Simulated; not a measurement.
Input and command of a plane-wave DFT calculation:

```yaml
crystal:
  lattice:
    - [0.0, 3.9946173374, 6.9086134622]
    - [1.5655466131, 0.0, 6.9086134622]
    - [1.5655466131, 3.9946173374, 0.0]
  atoms:
    - { symbol: Si, position: [0.0, 0.0, 0.0] }
    - { symbol: S, position: [0.6113871217, 0.6113871217, 0.3886128783] }
    - { symbol: S, position: [0.3886128783, 0.3886128783, 0.6113871217] }
basis:
  ecutwfc: 420
kpoints:
  mp_grid: { grid: [6, 6, 6] }
hamiltonian:
  xc: pbe
scf:
  occupations: { method: gaussian, width: 0.1 }
  lower_state_search: "off"
output:
  forces: true
  stress: true
  eigenvalues: true
relax:
  adjacent_minimum: "off"
  f_tol: 0.04
  max_steps: 70
  cell: { stress_tol: 0.4 }
```

```bash
dft run input.yaml --threads 1 --pin off --max-ram 2560MiB --backend cpu --events-out ev --progress --plain --runs-dir out
```

Processor: Arm Neoverse V1, 1 thread, on a host shared with other jobs.

Problem. Estimate time, memory and problem size.

Solution. About 31 s on 1 thread of Arm Neoverse V1 (shared host), peak memory 0.36 GiB. It solves 12 bands at 46 k points (the mesh reduced by the symmetry that the task leaves, which can be less than the crystal's) with about 1885 plane waves (on the last cell), in 46 SCF iterations over 8 ionic steps.
